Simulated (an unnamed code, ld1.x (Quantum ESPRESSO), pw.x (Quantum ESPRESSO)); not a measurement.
From atom to crystal: TM potential for scandium (Sc)

scandium (Sc), norm-conserving Troullier–Martins (Kleinman–Bylander form), made with ld1.x (Quantum ESPRESSO) 7.5 (PBE, scalar-relativistic). Core [Ar], reference 3d2 4s1 4p0. Waves: 4s (bound): rc 3.15 bohr; 3d (bound): rc 2.10 bohr; 4p (bound, empty): rc 3.80 bohr. Local part: the p channel. Core correction: Bessel-smoothed model core inside 1.50 bohr.

Atomic tests: cutoffs needed: 45 Ry and 50 Ry (the cutoffs (Ry, on a coarse ladder) from which the occupation-weighted sum of valence levels, in a spherical-Bessel basis at the reference potential, stays within 10 and 1 mRy of its value at 400 Ry); ghost test: no extra level below or beside the all-electron valence levels (s, d, p, f tested) (spherical-Bessel basis up to 400 Ry, 20 bohr box); configuration tests: 1 of 7 tests not solved or not reliable.

Crystal test: bcc Sc in pw.x 7.5, no spin, 13³ k-points, Fermi–Dirac smearing 0.01 Ry, cutoffs 60/240 Ry. The reference is all-electron LAPW (unnamed code) with the same functional, mesh and smearing; V0 and B0 come from Birch–Murnaghan fits to the pressures at five volumes. Errors are pseudo minus all-electron; Δ is the rms difference of the E(V) curves that follow from these fits, minima aligned, over ±6 % about the mean V0. Mesh and smearing are coarse, so the numbers serve the comparison and aren't converged zero-temperature values; the lattice is a test structure that the element need not adopt.

All-electron: a0 = 3.685 Å (V0 = 25.02 Å³/atom), B0 = 52.2 GPa.

Task: How far does the potential miss the all-electron equation of state?

Result: mean pressure error (GPa): +2.46; a0 (Å): 3.737; a0 error (%): +1.40; B0 error (%): +2.9; Δ (meV/atom): 12.5. The largest radius (3.80 bohr) exceeds half the bond length (3.01 bohr), so the spheres overlap, which is one possible source of error among others. This is a poor potential for the solid. Atomic configuration tests: 1 of 7 tests not solved or not reliable. The logarithmic derivative shows an extra or strongly shifted pseudo pole above the reference energy (s near 1.04 Ry).

| V (Å³/atom) | P all-electron (GPa) | P pseudo (GPa) |
| --- | --- | --- |
| 23.762 | 2.92 | 5.94 |
| 24.388 | 1.38 | 4.09 |
| 25.013 | 0.01 | 2.43 |
| 25.638 | -1.23 | 0.95 |
| 26.264 | -2.35 | -0.36 |

Task: At the middle volume, how do free energy and pressure move when the wave cutoff is lowered (ecutrho kept at four times it)?

Result:

```csv
cutoff (Ry),shift of F (meV/atom),shift of P (GPa)
27,+1999.4,-27.84
36,+380.7,-11.54
48,+17.2,-1.06
```

The run at the middle volume (84 k-points, 7 iterations) took about 8.2 s on one core of a shared host (Neoverse-V1, 32 threads, 247 GiB, load 12).
